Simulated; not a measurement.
Equation of state of sodium, hcp

These are results of an electronic-structure code, DFT, LDA (PW92), plane waves (420 eV) with PAW, scalar-relativistic, not measurements. (PAW data from PBE, frozen cores regenerated.)

The cell is scaled uniformly from the relaxed one, with fractional coordinates and shape fixed. Energies are extrapolated to zero smearing, pressures are those at the given smearing. Magnetic state: spin not included.

```
V (Å³/atom)  E − E₀ (meV/atom)  P (GPa)
     29.495               15.8     1.44
     30.835                6.4     0.86
     32.176                1.4     0.38
     33.517                0.0    -0.01
     34.857                1.7    -0.34
     36.198                5.8    -0.61
     37.539               12.0    -0.83
```

Question: Fit a third-order Birch-Murnaghan equation.

Answer: V₀ = 33.41 Å³/atom, B₀ = 9.1 GPa, B₀′ = 3.7.

Run times: 7 timed runs behind this (inputs of 2 atoms) took 1.4 to 2.2 s of wall time each (median 1.8 s), on 2 threads (processor not recorded). The program was a development build.
